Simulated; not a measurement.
Method: DFT PBE, scalar-relativistic, plane waves, PAW. Settings: cutoff 420 eV, Γ-centred meshes spaced at most about 0.3 Å⁻¹, and about 0.25 Å⁻¹ or finer for metals (2π included), Gaussian smearing. No spin polarisation.

These are static total energies at zero pressure.

Two forms of Sb₅Se were relaxed alike.

A.

```
Sb Se
1.0
     7.03444    0.00000    0.00000
    -3.51722    6.09200    0.00000
     0.00000    0.00000    4.05198
Sb Se
5 1
Direct
  0.00000 0.67642 0.50000
  0.67642 0.00000 0.50000
  0.32358 0.32358 0.50000
  0.66667 0.33333 0.00000
  0.33333 0.66667 0.00000
  0.00000 0.00000 0.00000
```

B.

```
Sb Se
1.0
     3.74250    0.00000    0.00000
     0.00000    3.74250    0.00000
     0.00000    0.00000   11.24418
Sb Se
5 1
Direct
  0.50000 0.50000 0.32517
  0.50000 0.50000 0.67483
  0.00000 0.00000 0.15946
  0.00000 0.00000 0.84054
  0.00000 0.00000 0.50000
  0.50000 0.50000 0.00000
```

Task: Which is lower in energy, and by how much?

Result: A is lower, by 75 meV/atom. A has space group P-62m (No. 189), 28.9 Å³/atom and no gap on its mesh; B has Sb and Se ordered on bcc sites, space group P4/mmm (No. 123), 26.2 Å³/atom and no gap. Counting Sb atoms around Se (those within 1.25 times the shortest such distance or 1.15 times the sum of covalent radii; a plus sign parts nearer from farther groups; the shortest distance is added where it is long for a bond), A has Se 6 and B has Se 8+2 from 3.2 Å. The lower one is the more open, so pressure narrows the difference. Even the lower one lies +0.14 eV/atom against the reference forms of the elements (uncorrected), so neither is stable at this level. Both come from invented guesses. The lowest form computed isn't among them: it has space group P-6m2 (No. 187), 29.2 Å³/atom and lies 11 meV/atom below the best shown.

Spin–orbit coupling, which can matter for Sb, is left out. Cells relaxed within their symmetry can be saddle points. Some structure types and database cells were kept out of the candidates from the start, so a known form may be missing.
